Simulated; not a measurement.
**Computed properties of YScO₃ (A-La2O3 sites, P2/m)**

All numbers come from a PAW code. All values are calculated for a non-magnetic cell, which may be hypothetical.

A 10-atom cell of YScO₃ built on A-La2O3 (relaxed group P2/m), relaxed with r2SCAN. It is monoclinic, P2/m (No. 10); a = 5.741 Å, b = 3.553 Å, c = 6.057 Å, β = 91.2° in the conventional setting, 12.35 Å³ an atom. Y has 7 O at 2.18–2.48 Å; Sc has 7 O at 2.01–2.57 Å; O has 2 Sc at 2.06 Å and 2 Y at 2.23–2.39 Å; O has 2 Sc at 2.01–2.15 Å and 2 Y at 2.18 Å; O has 2 Y at 2.36 Å and 4 Sc at 2.57 Å; O has 4 Y at 2.48 Å and 2 Sc at 2.51 Å.

```cif
data_structure
_symmetry_space_group_name_H-M 'P2/m'
_symmetry_Int_Tables_number 10
_cell_length_a 5.7409
_cell_length_b 3.5531
_cell_length_c 6.0566
_cell_angle_alpha 90.000
_cell_angle_beta 91.189
_cell_angle_gamma 90.000
_cell_volume 123.52
loop_
_atom_site_label
_atom_site_type_symbol
_atom_site_symmetry_multiplicity
_atom_site_Wyckoff_symbol
_atom_site_fract_x
_atom_site_fract_y
_atom_site_fract_z
_atom_site_occupancy
Y1 Y 2 m 0.76524 0.00000 0.67465 1
Sc1 Sc 2 n 0.26828 0.50000 0.83250 1
O1 O 2 m 0.34828 0.00000 0.67984 1
O2 O 2 n 0.64209 0.50000 0.84448 1
O3 O 1 a 0.00000 0.00000 0.00000 1
O4 O 1 f 0.00000 0.50000 0.50000 1
```

Band edges at fixed r2SCAN geometry:
```json
{"level": "PBE", "k mesh": "4×8×4", "gap (eV)": "3.58", "kind": "indirect", "edges": "Γ → Γ–Z (0.80)", "least direct gap (eV)": "4.04", "rough cost": "30 core-seconds"}
{"level": "PBE+SOC", "k mesh": "4×8×4", "gap (eV)": "3.58", "kind": "indirect", "edges": "Γ → Γ–Z (0.79)", "least direct gap (eV)": "4.04", "rough cost": "3 core-minutes"}
{"level": "r2SCAN", "k mesh": "4×8×4", "gap (eV)": "4.04", "kind": "indirect", "edges": "Γ → Γ–Z (0.79)", "least direct gap (eV)": "4.50", "rough cost": "60 core-seconds"}
{"level": "HSE06", "k mesh": "4×4×4", "gap (eV)": "5.19", "kind": "indirect", "edges": "Γ → Γ–Z (0.79)", "least direct gap (eV)": "5.58", "rough cost": "11 core-minutes"}
{"level": "PBE0", "k mesh": "4×4×4", "gap (eV)": "5.94", "kind": "indirect", "edges": "Γ → Γ–Z (0.79)", "least direct gap (eV)": "6.32", "rough cost": "12 core-minutes"}
```
PBE: smearing of 0.02 eV; the others have fixed occupations.
Wave cutoffs: 420 eV, 500 eV (r2SCAN).
Points off the special ones are mesh points or PBE's searched band edges, reused at the other levels.
Costs come from shared machines and give only the order; PBE's includes the band path. The runs had 4 threads of Arm Neoverse V2, on a shared host.

HSE06 gives an indirect gap of 5.19 eV, from Γ to Γ–Z (0.79 of the way from Γ); the least direct gap is 5.58 eV at Γ. Spin-orbit coupling changes the PBE gap by -0.001 eV, to 3.58 eV.

r2SCAN covers 28 % of the step from PBE to HSE06, while HSE06 needs about 12 times r2SCAN's rough cost (on a coarser mesh). Spin-orbit coupling moves the least or the direct gap by up to 0.01 eV, so it can be left out where a tenth of an eV counts. All these functionals give a gap of the same kind, indirect.

r2SCAN (ground state on 4×6×4): The clamped-ion dielectric constant comes out as a tensor with principal values 4.17, 4.46, 4.50. Born charges, averaged over directions: Y +3.83, Sc +3.68, O -2.54 to -2.45 e.

Only the levels marked +SOC include spin-orbit coupling.
